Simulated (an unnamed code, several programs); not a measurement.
BaZn₂Se₃, ordered on the rocksalt lattice (P-3m1) with 6 atoms a cell, relaxed with PBE in the unnamed code (plane waves, PAW): it is trigonal, P-3m1 (No. 164); conventional cell a = 4.097 Å, c = 10.055 Å, 24.36 Å³ an atom. Ba is surrounded by 6 Se at 3.20 Å; Zn is surrounded by 6 Se at 2.73–2.81 Å; Se is surrounded by 3 Zn at 2.73 Å and 3 Ba at 3.20 Å; Se is surrounded by 6 Zn at 2.81 Å. The cell was then scaled with its shape and fractional coordinates held, which makes it stiffer than a relaxed compression. Simulation only: spin-unpolarised, and no claim that this is the phase found in nature.

```tsv
V (Å³/atom)	E (meV/atom)
22.901	16.23
24.362	0.00
25.093	3.48
25.824	13.12
```

Question: Pass a cubic E = c₀ + c₁u + c₂u² + c₃u³, with u = V − 24.545 Å³, through these points.

Answer: c₀ = 0.23, c₁ = +2.472, c₂ = 6.594, c₃ = -0.5049 (meV and Å³).

Question: Where is the minimum, and what bulk modulus follows?

Answer: dE/du = 0 at u = -0.184, so V₀ = 24.36 Å³. B = V₀ d²E/dV² = 24.36 × (2c₂ + 6c₃u) = 24.36 × 13.744 = 335 meV/Å³, and 1 meV/Å³ is 0.16022 GPa: 54 GPa. A third-order Birch-Murnaghan fit to all five points gives 24.36 Å³ and 53 GPa.

Question: Predict the energy and the pressure at the withheld volume, 23.631 Å³.

Answer: With u = -0.914: E ≈ 3.86 meV and P = −dE/dV ≈ +1.74 GPa. The run gives 3.81 meV and, from its stress, +1.73 GPa.

Run times: 5 of the runs behind this (PBE single point; inputs of 6 atoms) took 3 to 3.7 s of wall time each (median 3.3 s), on 2 threads of Arm Neoverse V2. Launch command: `dft run input.yaml --threads 2 --pin off --max-ram 3686MiB --backend cpu --events-out ev --progress --plain --runs-dir out`. The hosts were shared, so the times are rough. The unnamed code was a development build.
